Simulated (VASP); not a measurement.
# BN: convergence, NMR shieldings

BN, F-43m (no. 216), 2 atoms in the cell. PBE, GIPAW shieldings; PAW potentials N, B (PBE set). VASP 6.6.1.

Wanted: isotropic shielding within 0.5 ppm; span within 1 ppm.

POSCAR:
```
BN
1.0
    0.0000000000      1.8130010000      1.8130010000
    1.8130010000      0.0000000000      1.8130010000
    1.8130010000      1.8130010000      0.0000000000
N B
1 1
Direct
    0.2500000000      0.2500000000      0.2500000000
    0.0000000000      0.0000000000      0.0000000000
```

The series start from ENCUT (eV): 600; k mesh: 9 × 9 × 9; EDIFF (eV): 1e-8; LNMR_SYM_RED: yes; PREC: Accurate. Each series keeps the choices made before it, and each single choice may use up half of a tolerance.

## ENCUT (eV)

| ENCUT (eV) | Isotropic shielding, largest deviation (ppm) | Span, largest deviation (ppm) | Time (s) |
|---|---|---|---|
| 400 | 1.65 | 0.0 | 19 |
| 500 | 0.45 | 0.0 | 24 |
| 600 | 0.83 | 0.0 | 27 |
| 700 | 0.40 | 0.0 | 41 |
| 800 | 0.10 | 0.0 | 42 |
| 1000 (reference) | 0.00 | 0.0 | 69 |

## k mesh

| k mesh | Isotropic shielding, largest deviation (ppm) | Span, largest deviation (ppm) |
|---|---|---|
| 3 × 3 × 3 | 108.08 | 0.0 |
| 4 × 4 × 4 | 52.70 | 0.0 |
| 6 × 6 × 6 | 11.58 | 0.0 |
| 7 × 7 × 7 | 5.14 | 0.0 |
| 9 × 9 × 9 | 0.93 | 0.0 |
| 11 × 11 × 11 | 0.14 | 0.0 |
| 13 × 13 × 13 (reference) | 0.00 | 0.0 |

## EDIFF (eV)

| EDIFF (eV) | Isotropic shielding, largest deviation (ppm) | Span, largest deviation (ppm) |
|---|---|---|
| 0.0001 | 1.62 | 0.0 |
| 1e-5 | 0.13 | 0.0 |
| 1e-6 | 0.08 | 0.0 |
| 1e-7 | 0.10 | 0.0 |
| 1e-8 (reference) | 0.00 | 0.0 |

## LNMR_SYM_RED

| LNMR_SYM_RED | Isotropic shielding, largest deviation (ppm) | Span, largest deviation (ppm) | Time (s) |
|---|---|---|---|
| yes | 0.00 | 0.0 | 61 |
| no | 0.00 | 0.0 | 57 |

## PREC

| PREC | Isotropic shielding, largest deviation (ppm) | Span, largest deviation (ppm) | Time (s) |
|---|---|---|---|
| Accurate | 0.00 | 0.0 | 61 |
| Normal | 0.02 | 0.0 | 33 |

## Question

The rows run from the loosest to the tightest (no order: LNMR_SYM_RED, PREC). For each series: choose the loosest value from which every tighter one stays within half of the tolerance; where there is no order, keep the first row unless others stay within half of the tolerance and take at least 30 % less time, and then take the fastest.

## Answer

- ENCUT (eV): 800
- k mesh: 11 × 11 × 11
- EDIFF (eV): 1e-5
- LNMR_SYM_RED: yes
- PREC: Normal

## All choices together

| Input | Isotropic shielding, largest deviation (ppm) | Span, largest deviation (ppm) |
|---|---|---|
| defaults but for LCHIMAG, on a 7 × 7 × 7 mesh (naive) | 1.83 | 0.0 |
| chosen settings | 0.36 | 0.0 |
| reference settings throughout | 0.00 | 0.0 |

The tolerance is met.

Values of the reference run: Isotropic shielding: 201.3, 93.94 ppm; Span: 0, 0 ppm.

## The input

INCAR:
```
SYSTEM = BN
GGA = PE
PREC = Normal
ENCUT = 800
EDIFF = 1E-5
LREAL = .False.
LASPH = .True.
ALGO = Normal
NELM = 120
LWAVE = .False.
LCHARG = .False.
LCHIMAG = .True.
LNMR_SYM_RED = .True.
NLSPLINE = .True.
ISMEAR = 0
SIGMA = 0.01
KPAR = 2
```

KPOINTS:
```
Automatic mesh
0
Gamma
  11 11 11
  0 0 0
```

Commands:
```
cat potpaw_PBE.64/N/POTCAR potpaw_PBE.64/B/POTCAR > POTCAR
mpirun -np 2 vasp_std > vasp.out
```

Limits: The pGv and vGv forms of the susceptibility differ by more than 5 %, and the shieldings take over part of that uncertainty through the G = 0 term.

The chosen input took VASP 6.6.1 33 s on 2 cores (AMD EPYC 9R45 (Zen 5)), a shared host.

## An input that fails: threshold far too loose

It runs to its end, but against the unchanged starting input it is off by 3.01 ppm in the isotropic shielding, 0.0 ppm in the span.

Changes against the starting input:
```
- EDIFF = 1e-08
+ EDIFF = 0.01
```
